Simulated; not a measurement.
All numbers below come from an electronic-structure code, DFT PBE, scalar-relativistic, plane waves, PAW. Settings: cutoff 420 eV, Γ-centred meshes spaced at most about 0.3 Å⁻¹, and about 0.25 Å⁻¹ or finer for metals (2π included), Gaussian smearing. No spin polarisation.

These are static total energies at zero pressure.

Two forms of HfZr4Ge3 were relaxed alike.

A.

```cif
data_structure
_symmetry_space_group_name_H-M 'I4/mcm'
_symmetry_Int_Tables_number 140
_cell_length_a 10.7409
_cell_length_b 10.7409
_cell_length_c 5.4447
_cell_angle_alpha 90.000
_cell_angle_beta 90.000
_cell_angle_gamma 90.000
_cell_volume 628.14
loop_
_atom_site_label
_atom_site_type_symbol
_atom_site_symmetry_multiplicity
_atom_site_Wyckoff_symbol
_atom_site_fract_x
_atom_site_fract_y
_atom_site_fract_z
_atom_site_occupancy
Zr1 Zr 16 k 0.08018 0.21623 0.00000 1
Hf1 Hf 4 b 0.00000 0.50000 0.25000 1
Ge1 Ge 4 a 0.00000 0.00000 0.75000 1
Ge2 Ge 8 h 0.83960 0.33960 0.00000 1
```

B.

```cif
data_structure
_symmetry_space_group_name_H-M 'P6_322'
_symmetry_Int_Tables_number 182
_cell_length_a 8.0721
_cell_length_b 8.0721
_cell_length_c 5.6229
_cell_angle_alpha 90.000
_cell_angle_beta 90.000
_cell_angle_gamma 120.000
_cell_volume 317.29
loop_
_atom_site_label
_atom_site_type_symbol
_atom_site_symmetry_multiplicity
_atom_site_Wyckoff_symbol
_atom_site_fract_x
_atom_site_fract_y
_atom_site_fract_z
_atom_site_occupancy
Zr1 Zr 6 g 0.74671 0.74671 0.00000 1
Zr2 Zr 2 d 0.66667 0.33333 0.25000 1
Hf1 Hf 2 c 0.66667 0.33333 0.75000 1
Ge1 Ge 6 g 0.00000 0.61067 0.00000 1
```

**Question.** Which would you expect to be lower, and how large is the difference?

**Answer.** B is lower, by 39 meV/atom. A has space group I4/mcm (No. 140), 19.6 Å³/atom and no gap on its mesh; B has space group P6_322 (No. 182), 19.8 Å³/atom and no gap. Counting Ge atoms around Hf and Zr (those within 1.25 times the shortest such distance or 1.15 times the sum of covalent radii; a slash parts the counts of unlike sites), A has Hf 4, Zr 6 and B has Hf 6, Zr 5/6. Both come from invented guesses.

Spin–orbit coupling, which can matter for Hf, is left out. Cells relaxed within their symmetry can be saddle points.
